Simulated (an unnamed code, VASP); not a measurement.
**Ga2O3 (Ga2O3 (0001), 8 units) in two plane-wave programs**

One calculation is typed for both programs; each brings its own data sets. How far apart do they land? Of the first pair: The structure shown is the start of the unnamed-code relaxation below; VASP solves that cell, so the two are compared at the walk's first step.

Main program and level: unnamed code; plane waves, with VASP 6.6.1 beside it; PBEsol.

### Step 1. The structure

The cell holds 40 atoms: 16 Ga and 24 O. Its edges and angles: a = 4.980 Å, b = 4.980 Å, c = 35.325 Å, α = 90.0°, β = 90.0°, γ = 120.0°. It derives from Ga2O3 (corundum Ga2O3). Vacuum lies along c.

### Step 2. The unnamed code: relaxation, PBEsol

The unnamed code runs on its default PAW (the set named soft_2) files.

The two programs are compared at the cell with which this relaxation starts, whose forces are those of its first step.

input.yaml

```yaml
crystal:
  lattice:
    - [4.98, 0.0, 0.0]
    - [-2.49, 4.31280651, 0.0]
    - [0.0, 0.0, 35.3247]
  atoms:
    - { symbol: Ga, position: [0.66666667, 0.33333333, 0.2547792338] }
    - { symbol: O, position: [0.305, 0.0, 0.2782241133] }
    - { symbol: O, position: [0.0, 0.305, 0.2782241133] }
    - { symbol: O, position: [0.695, 0.695, 0.2782241133] }
    - { symbol: Ga, position: [0.33333333, 0.66666667, 0.3016689927] }
    - { symbol: Ga, position: [0.0, 0.0, 0.3181437729] }
    - { symbol: O, position: [0.02833333, 0.66666667, 0.3415886523] }
    - { symbol: O, position: [0.33333333, 0.36166667, 0.3415886523] }
    - { symbol: O, position: [0.63833333, 0.97166667, 0.3415886523] }
    - { symbol: Ga, position: [0.66666667, 0.33333333, 0.3650335318] }
    - { symbol: Ga, position: [0.33333333, 0.66666667, 0.3815083119] }
    - { symbol: O, position: [0.97166667, 0.33333333, 0.4049531914] }
    - { symbol: O, position: [0.66666667, 0.63833333, 0.4049531914] }
    - { symbol: O, position: [0.36166667, 0.02833333, 0.4049531914] }
    - { symbol: Ga, position: [0.0, 0.0, 0.4283980708] }
    - { symbol: Ga, position: [0.66666667, 0.33333333, 0.444872851] }
    - { symbol: O, position: [0.695, 0.0, 0.4683177305] }
    - { symbol: O, position: [0.0, 0.695, 0.4683177305] }
    - { symbol: O, position: [0.305, 0.305, 0.4683177305] }
    - { symbol: Ga, position: [0.33333333, 0.66666667, 0.4917626099] }
    - { symbol: Ga, position: [0.0, 0.0, 0.5082373901] }
    - { symbol: O, position: [0.63833333, 0.66666667, 0.5316822695] }
    - { symbol: O, position: [0.33333333, 0.97166667, 0.5316822695] }
    - { symbol: O, position: [0.02833333, 0.36166667, 0.5316822695] }
    - { symbol: Ga, position: [0.66666667, 0.33333333, 0.555127149] }
    - { symbol: Ga, position: [0.33333333, 0.66666667, 0.5716019292] }
    - { symbol: O, position: [0.36166667, 0.33333333, 0.5950468086] }
    - { symbol: O, position: [0.66666667, 0.02833333, 0.5950468086] }
    - { symbol: O, position: [0.97166667, 0.63833333, 0.5950468086] }
    - { symbol: Ga, position: [0.0, 0.0, 0.6184916881] }
    - { symbol: Ga, position: [0.66666667, 0.33333333, 0.6349664682] }
    - { symbol: O, position: [0.305, 0.0, 0.6584113477] }
    - { symbol: O, position: [0.0, 0.305, 0.6584113477] }
    - { symbol: O, position: [0.695, 0.695, 0.6584113477] }
    - { symbol: Ga, position: [0.33333333, 0.66666667, 0.6818562271] }
    - { symbol: Ga, position: [0.0, 0.0, 0.6983310073] }
    - { symbol: O, position: [0.02833333, 0.66666667, 0.7217758867] }
    - { symbol: O, position: [0.33333333, 0.36166667, 0.7217758867] }
    - { symbol: O, position: [0.63833333, 0.97166667, 0.7217758867] }
    - { symbol: Ga, position: [0.66666667, 0.33333333, 0.7452207662] }
kpoints:
  mp_grid: { grid: [6, 6, 1] }
hamiltonian:
  xc: pbesol
scf:
  occupations: { method: fixed }
  convergence: { dr2_threshold: 1.0e-09 }
efield:
  axis: 3
  dipole_correction: true
  ramp_position: 0.97
  ramp_width: 0.06
relax:
  f_tol: 0.003
  max_steps: 100
output:
  write_potential: true
  write_density: true
  volumetric_format: npy
```

On the command line:

```bash
$ dft run input.yaml --threads 16 --pin off --max-ram 32768MiB --backend cpu --events-out ev --progress --plain --runs-dir out
```

Numbers of over 12 decimals in the logs are rounded to 6 here.

What it wrote:

```text
Engine: dft, aarch64-unknown-linux-gnu
Pseudopotentials: kind: paw
Pseudopotential: Ga, paw, valence charge 13, recommended cutoff 420 eV (normal), Ga.paw
Pseudopotential: O, paw, valence charge 6, recommended cutoff 420 eV (normal), O.paw
Functional definition: PBEsol
  exchange = pbesol_x
  correlation = pbesol_c
Crystal: 40 atoms, lattice volume = 758.696 Å³
Basis set: ecut = 420 eV, 14849 PW (Γ), exchange–correlation on 72×72×480 points (8 copies of the dense FFT grid, shifted against one another)
Bands: 216, of which v1, the nominal top of the filled ones, is band 176 counted from 1 (175 counted from 0)
Symmetry: 3 space group operations
k-points: 8 of 36 (time reversal used)
Non-local potential: Ga, projectors of the file, l = 0: 2, l = 1: 2, l = 2: 3, l = 3: 1
Non-local potential: O, projectors of the file, l = 0: 2, l = 1: 2, l = 2: 1
PAW form: soft (Blöchl's): semilocal exchange-correlation on the pseudo side does not see the compensation charge
PAW frozen core: Ga, regenerated for the run's functional, and the local potential with it (the file was generated under x = pbe(κ = 0.804, μ = 0.219515), c = pbe(β = 0.066725))
PAW frozen core: O, regenerated for the run's functional, and the local potential with it (the file was generated under x = pbe(κ = 0.804, μ = 0.219515), c = pbe(β = 0.066725))
PAW one-centre angular grid: Ga, 590 points (default); XC on 64 Gauss nodes
PAW one-centre angular grid: O, 110 points (default); XC on 64 Gauss nodes
Initial density: superposition of atomic densities (neutral atoms: chi_scale 0, normalization atom), corrected by the library's trained network
Initial wavefunctions: pseudopotential atomic-orbital guess
Functional: x = pbesol(κ = 0.804, μ = 0.123457), c = pbesol(β = 0.046)
SCF iter   1: F=—  HF=-73360.619249 eV  |F-HF|=—  |Δ(HF+E_count)|=         —  Δρ=1.21e-2  dr2=1.19e0  ethr=1.77e-3  p=-0.000 e·Å  D=-3.58e-14 V/Å  ΔV_dip=0.00 eV  dr2_dipole=1.41e-9  V_vac-E_F(+/−)=4.65/4.65 eV  ⟨swp⟩=5.0  Hψ=5793  notcnv=0  defer=304
efield: sawtooth ramp at fractional position 0.9700 (set: `efield.ramp_position`, or a place that a band, a saddle search or an elastic batch's reference lends), width 0.0600; the density the first Hamiltonian is built on has a dipole p = -0.000 e·Å; the dipole correction subtracts the counter field D = -3.58e-14 V/Å, which shifts the + side's vacuum level by +0.00 eV against the − side's; the planar-averaged density in the ramp window peaks in size at 7.5e-6 e/Å³
preconditioner: auto → Resta (q_TF=auto, 2.401 Å⁻¹)  ε∞=3.3  [insulator: Δε(μ)=0.270 eV  Ē_g=16.711 eV  n_scr=152 (ndim 8)  ℏωp=25.3 eV  f_vac=0.464  ε∞_Penn≈3.3  vacuum switching on, ρ_ref=2.0e-2 e/Å³]
SCF iter   2: F=—  HF=-73360.307920 eV  |F-HF|=—  |Δ(HF+E_count)|=   3.11e-1  Δρ=2.43e-3  dr2=6.32e-2  ethr=3.37e-4  p=-0.000 e·Å  D=-4.39e-6 V/Å  ΔV_dip=0.00 eV  dr2_dipole=5.99e-10  V_vac-E_F(+/−)=4.62/4.62 eV  ⟨swp⟩=2.0  Hψ=3144  notcnv=0  defer=304  κ⁻¹=1.0e0(r=1)
density mixer auto → broyden: gapped, with many states about μ (density of states about μ 0.32 of a free-electron gas's, 152 screened modes)
SCF iter   3: F=—  HF=-73360.298951 eV  |F-HF|=—  |Δ(HF+E_count)|=   8.97e-3  Δρ=1.41e-3  dr2=1.32e-2  ethr=1.80e-5  p=-0.000 e·Å  D=-2.35e-6 V/Å  ΔV_dip=0.00 eV  dr2_dipole=1.92e-10  V_vac-E_F(+/−)=4.36/4.36 eV  ⟨swp⟩=2.9  Hψ=2753  notcnv=0  defer=304  κ⁻¹=6.8e-2(r=2)
SCF iter   4: F=—  HF=-73360.297776 eV  |F-HF|=—  |Δ(HF+E_count)|=   1.18e-3  Δρ=6.97e-4  dr2=2.26e-3  ethr=3.74e-6  p=-0.000 e·Å  D=-6.41e-7 V/Å  ΔV_dip=0.00 eV  dr2_dipole=8.56e-15  V_vac-E_F(+/−)=4.36/4.36 eV  ⟨swp⟩=2.0  Hψ=2739  notcnv=0  defer=304  κ⁻¹=1.8e-3(r=3)
SCF iter   5: F=—  HF=-73360.298097 eV  |F-HF|=—  |Δ(HF+E_count)|=   3.22e-4  Δρ=1.76e-4  dr2=2.24e-4  ethr=6.41e-7  p=-0.000 e·Å  D=-4.90e-7 V/Å  ΔV_dip=0.00 eV  dr2_dipole=3.42e-12  V_vac-E_F(+/−)=4.29/4.29 eV  ⟨swp⟩=2.0  Hψ=2735  notcnv=0  defer=304  κ⁻¹=3.8e-4(r=4)
SCF iter   6: F=—  HF=-73360.298130 eV  |F-HF|=—  |Δ(HF+E_count)|=   3.29e-5  Δρ=6.37e-5  dr2=2.79e-5  ethr=6.37e-8  p=-0.000 e·Å  D=-1.40e-7 V/Å  ΔV_dip=0.00 eV  dr2_dipole=5.09e-13  V_vac-E_F(+/−)=4.28/4.28 eV  ⟨swp⟩=2.0  Hψ=2857  notcnv=0  defer=304  κ⁻¹=3.2e-5(r=5)
SCF iter   7: F=—  HF=-73360.297989 eV  |F-HF|=—  |Δ(HF+E_count)|=   1.42e-4  Δρ=2.47e-5  dr2=4.18e-6  ethr=7.92e-9  p=0.000 e·Å  D=4.40e-8 V/Å  ΔV_dip=-0.00 eV  dr2_dipole=3.28e-13  V_vac-E_F(+/−)=4.28/4.28 eV  ⟨swp⟩=2.0  Hψ=3063  notcnv=0  defer=304  κ⁻¹=3.8e-6(r=6)
SCF iter   8: F=—  HF=-73360.297992 eV  |F-HF|=—  |Δ(HF+E_count)|=   3.28e-6  Δρ=1.00e-5  dr2=6.00e-7  ethr=1.19e-9  p=0.000 e·Å  D=1.58e-8 V/Å  ΔV_dip=-0.00 eV  dr2_dipole=2.65e-16  V_vac-E_F(+/−)=4.28/4.28 eV  ⟨swp⟩=3.0  Hψ=3172  notcnv=0  defer=304  κ⁻¹=6.5e-7(r=7)
[...]
k-point 2: bands = [... 172 lower, 0.9815, 1.0299, 1.0662, 1.1188, 5.9900, 6.0454, 6.4474, 6.8854, ... 36 higher]
  k-point 7: bands = [... 172 lower, 1.0197, 1.0197, 1.0901, 1.1114, 6.5179, 6.5197, 7.4019, 7.4786, ... 36 higher]
--- Relaxed structure (10 steps of the walk, 10 accepted, 0 SCFs on fresh bases) ---
  F+E_penalty+E_count = -73363.95733220 eV   max|allowed force component| = 1.455e-3 eV/Å
  atoms:
    - { symbol: Ga, position: [0.666667, 0.333333, 0.274854] }
    - { symbol: O, position: [0.302681, -0.015333, 0.276555] }
    - { symbol: O, position: [0.015333, 0.318014, 0.276555] }
    - { symbol: O, position: [0.681986, 0.697319, 0.276555] }
    - { symbol: Ga, position: [0.333333, 0.666667, 0.301911] }
    - { symbol: Ga, position: [-3.276236628360088e-17, -2.335277095303626e-17, 0.312053] }
    - { symbol: O, position: [0.024304, 0.667475, 0.340438] }
    - { symbol: O, position: [0.332525, 0.356829, 0.340438] }
    - { symbol: O, position: [0.643171, 0.975696, 0.340438] }
    - { symbol: Ga, position: [0.666667, 0.333333, 0.365283] }
    - { symbol: Ga, position: [0.333333, 0.666667, 0.380581] }
    - { symbol: O, position: [0.971196, 0.335488, 0.404657] }
    - { symbol: O, position: [0.664512, 0.635708, 0.404657] }
    - { symbol: O, position: [0.364292, 0.028804, 0.404657] }
    - { symbol: Ga, position: [-2.7180021639295465e-17, -2.3352770953036264e-17, 0.427624] }
    - { symbol: Ga, position: [0.666667, 0.333333, 0.445168] }
    - { symbol: O, position: [0.697422, -5.635465605957523e-5, 0.468201] }
    - { symbol: O, position: [5.63546560594097e-5, 0.697478, 0.468201] }
    - { symbol: O, position: [0.302522, 0.302578, 0.468201] }
    - { symbol: Ga, position: [0.333333, 0.666667, 0.491590] }
    - { symbol: Ga, position: [-2.6186668721082487e-17, -2.335277095303626e-17, 0.508410] }
    - { symbol: O, position: [0.635911, 0.666723, 0.531799] }
    - { symbol: O, position: [0.333277, 0.969188, 0.531799] }
    - { symbol: O, position: [0.030812, 0.364089, 0.531799] }
    - { symbol: Ga, position: [0.666667, 0.333333, 0.554832] }
    - { symbol: Ga, position: [0.333333, 0.666667, 0.572376] }
    - { symbol: O, position: [0.362137, 0.331178, 0.595343] }
    - { symbol: O, position: [0.668822, 0.030958, 0.595343] }
    - { symbol: O, position: [0.969042, 0.637863, 0.595343] }
    - { symbol: Ga, position: [-2.5393251618707065e-17, -2.335277095303626e-17, 0.619419] }
    - { symbol: Ga, position: [0.666667, 0.333333, 0.634717] }
    - { symbol: O, position: [0.309030, -0.000808312, 0.659562] }
    - { symbol: O, position: [0.000808312, 0.309838, 0.659562] }
    - { symbol: O, position: [0.690162, 0.690970, 0.659562] }
    - { symbol: Ga, position: [0.333333, 0.666667, 0.687947] }
    - { symbol: Ga, position: [-2.662115435385461e-17, -2.3352770953036258e-17, 0.698089] }
    - { symbol: O, position: [0.030652, 0.682000, 0.723445] }
    - { symbol: O, position: [0.318000, 0.348652, 0.723445] }
    - { symbol: O, position: [0.651348, 0.969348, 0.723445] }
    - { symbol: Ga, position: [0.666667, 0.333333, 0.725146] }
```

Run time: 3.1 min. Hardware: 16 threads of Arm Neoverse V1, shared host; peak memory 5.7 GiB.

### Step 3. VASP: single point, PBEsol, start cell, pair 1

The same cell, functional and mesh now go to VASP, with its own data sets.

Lines of VASP's logs that name or quote its potential files are left out.

INCAR

```
SYSTEM = Ga2O3
PREC = Accurate
ENCUT = 520
EDIFF = 1E-06
NELM = 120
ISMEAR = 0
SIGMA = 0.01
LREAL = Auto
ALGO = Normal
GGA = PS
NBANDS = 204
LORBIT = 11
LWAVE = .FALSE.
LCHARG = .FALSE.
ISIF = 2
LDIPOL = .TRUE.
IDIPOL = 3
DIPOL = 0.5 0.5 0.5
LVHAR = .TRUE.
LASPH = .TRUE.
GGA_COMPAT = .FALSE.
EFERMI = MIDGAP
NELMDL = -8
KPAR = 4
```

POSCAR

```
Ga2O3
1.0
    4.9800000000      0.0000000000      0.0000000000
   -2.4900000000      4.3128065100      0.0000000000
    0.0000000000      0.0000000000     35.3247000000
Ga O
16 24
Direct
    0.6666666470      0.3333332939      0.2547792338
    0.3333333137      0.6666666272      0.3016690021
    0.9999999803      0.9999999606      0.3181437634
    0.6666666470      0.3333332939      0.3650335318
    0.3333333137      0.6666666272      0.3815083214
    0.9999999803      0.9999999606      0.4283980614
    0.6666666470      0.3333332939      0.4448728510
    0.3333333137      0.6666666272      0.4917626194
    0.9999999803      0.9999999606      0.5082373806
    0.6666666470      0.3333332939      0.5551271490
    0.3333333137      0.6666666272      0.5716019386
    0.9999999803      0.9999999606      0.6184916786
    0.6666666470      0.3333332939      0.6349664682
    0.3333333137      0.6666666272      0.6818562366
    0.9999999803      0.9999999606      0.6983309979
    0.6666666470      0.3333332939      0.7452207662
    0.3049999631      0.9999999511      0.2782241038
    0.9999999898      0.3049999528      0.2782241038
    0.6949999881      0.6949999778      0.2782241038
    0.0283333309      0.6666666367      0.3415886618
    0.3333333042      0.3616666350      0.3415886618
    0.6383333059      0.9716666100      0.3415886618
    0.9716666487      0.3333332939      0.4049531914
    0.6666666470      0.6383332956      0.4049531914
    0.3616666453      0.0283332922      0.4049531914
    0.6949999881      0.9999999511      0.4683177210
    0.9999999898      0.6949999778      0.4683177210
    0.3049999631      0.3049999528      0.4683177210
    0.6383333059      0.6666666367      0.5316822790
    0.3333333042      0.9716666100      0.5316822790
    0.0283333309      0.3616666350      0.5316822790
    0.3616666453      0.3333332939      0.5950468086
    0.6666666470      0.0283332922      0.5950468086
    0.9716666487      0.6383332956      0.5950468086
    0.3049999631      0.9999999511      0.6584113382
    0.9999999898      0.3049999528      0.6584113382
    0.6949999881      0.6949999778      0.6584113382
    0.0283333309      0.6666666367      0.7217758962
    0.3333333042      0.3616666350      0.7217758962
    0.6383333059      0.9716666100      0.7217758962
```

KPOINTS

```
Automatic mesh
0
Gamma
6 6 1
0 0 0
```

The projector-augmented-wave data sets are Ga_d and O (PBE family, release 64).

On the command line:

```bash
$ mpirun -np 4 vasp_std
```

What it wrote:

```text
[banner, memory and clock lines left out]
running    4 mpi-ranks, on    1 nodes
[...]
|                                                                             |
|               ----> ADVICE to this user running VASP <----                  |
|                                                                             |
|     You enforced a specific xc type in the INCAR file but a different       |
|     [... a line on the potential file left out ...]
|     I HOPE YOU KNOW WHAT YOU ARE DOING!                                     |
|                                                                             |

 LDA part: xc-table for (Slater+PW92), standard interpolation
 POSCAR, INCAR and KPOINTS ok, starting setup
[...]
entering main loop
       N       E                     dE             d eps       ncg     rms          rms(c)
DAV:   1     0.707429911390E+04    0.70743E+04   -0.14065E+05  3392   0.264E+03
DAV:   2     0.186024012286E+04   -0.52141E+04   -0.49292E+04  3296   0.812E+02
DAV:   3     0.145745457534E+02   -0.18457E+04   -0.17578E+04  4340   0.333E+02
DAV:   4    -0.265373042829E+03   -0.27995E+03   -0.27657E+03  4096   0.134E+02
[...]
DAV:  33    -0.248519539752E+03   -0.42835E-05   -0.26424E-07  2096   0.329E-03    0.700E-04
DAV:  34    -0.248519541724E+03   -0.19726E-05   -0.12858E-07  2096   0.160E-03    0.539E-04
DAV:  35    -0.248519542028E+03   -0.30363E-06   -0.65923E-08  2216   0.124E-03
   1 F= -.24851954E+03 E0= -.24851954E+03  d E =-.777627-141
```

Parts of OUTCAR (step 3):

```text
  Total        1.9917423      1.9917423     -8.4010003     -0.0000002      0.0000000      0.0000000
  in kB        4.2060644      4.2060644    -17.7408238     -0.0000003      0.0000000      0.0000000
  external PRESSURE =      -3.1095650 kB  Pullay stress =       0.0000000 kB

 POSITION                                       TOTAL-FORCE (eV/Angst)
 -----------------------------------------------------------------------------------
      2.49000      1.43760      9.00000         0.000000     -0.000000      5.049341
      0.00000      2.87520     10.65637         0.000000     -0.000000     -0.820518
      2.49000      4.31281     11.23833         0.000000     -0.000000     -1.507710
      2.49000      1.43760     12.89470         0.000000     -0.000000     -0.254696
      0.00000      2.87520     13.47667         0.000000     -0.000000     -0.018891
      2.49000      4.31281     15.13303         0.000000     -0.000000     -0.109971
      2.49000      1.43760     15.71500         0.000000     -0.000000      0.060656
      0.00000      2.87520     17.37137         0.000000     -0.000000     -0.081604
      2.49000      4.31281     17.95333         0.000000     -0.000000      0.081604
      2.49000      1.43760     19.60970         0.000000     -0.000000     -0.060656
      0.00000      2.87520     20.19167         0.000000     -0.000000      0.109971
      2.49000      4.31281     21.84803         0.000000     -0.000000      0.018891
      2.49000      1.43760     22.43000         0.000000     -0.000000      0.254696
      0.00000      2.87520     24.08637         0.000000     -0.000000      1.507710
[...]
-----------------------------------------------------------------------------------
    total drift:                               -0.000005      0.004651     -0.002003

  FREE ENERGIE OF THE ION-ELECTRON SYSTEM (eV)
  ---------------------------------------------------
  free  energy   TOTEN  =      -248.5195420280 eV

  energy  without entropy=     -248.5195420280  energy(sigma->0) =     -248.51954203

[... 3 further parts left out ...]
[key lines of the parts left out:]
E-fermi :   0.5271
```

### Step 4. Side by side

Known differences besides the potentials themselves: fixed occupations in the unnamed code, narrow Gaussian smearing in VASP; the cutoff is 420 eV in the unnamed code and 520 eV in VASP (PREC = Accurate, projectors in real space); the unnamed code makes its cores anew for this functional, VASP keeps those of its PBE data sets. Total energies have different zeros and are not compared.

Forces on 9 of the 40 atoms, those with the largest forces and the largest differences (eV/Å; atoms numbered as in POSCAR):

```tsv
atom	unnamed code x, y, z	VASP x, y, z
Ga1	0.000, 0.000, 5.090	0.000, 0.000, 5.049
Ga2	0.000, 0.000, -0.771	0.000, 0.000, -0.821
Ga15	0.000, 0.000, 0.771	0.000, 0.000, 0.821
Ga16	0.000, 0.000, -5.090	0.000, 0.000, -5.049
O17	1.197, 0.514, -1.083	1.190, 0.513, -1.090
O18	-1.044, 0.779, -1.083	-1.040, 0.774, -1.090
O19	-0.153, -1.294, -1.083	-0.151, -1.287, -1.090
O38	-1.197, -0.514, 1.083	-1.190, -0.513, 1.090
O39	1.044, -0.779, 1.083	1.040, -0.774, 1.090
```

The forces differ by 13 meV/Å r.m.s., which is 1.7 % of the r.m.s. force of 0.790 eV/Å (both taken over all components). Where the cell holds vacuum, a pressure given here is an average over it and none of the material.

### Step 5. The unnamed code: relaxation, PBEsol

This run makes the geometry at which the two programs are then compared.

The structure compared here is the end of the unnamed-code relaxation.

This is the run of step 2 again, met here at its other cell.

(Continued in part 2 of 2.)

[Lines on the potential files, build, host, timing and source positions are cut from VASP's logs without a mark.]

[Logs are printed without paths, hosts, clocks, repeated set-up lines and the standing remarks that a program may print on its own settings, such as how far it seeks lower states.]

[Hosts, paths, dates, database ids (printed as entryN), source tags and the programs' standing remarks are cut or masked in the printed files.]

[VASP runs that did not converge can be left out without a line of their own.]
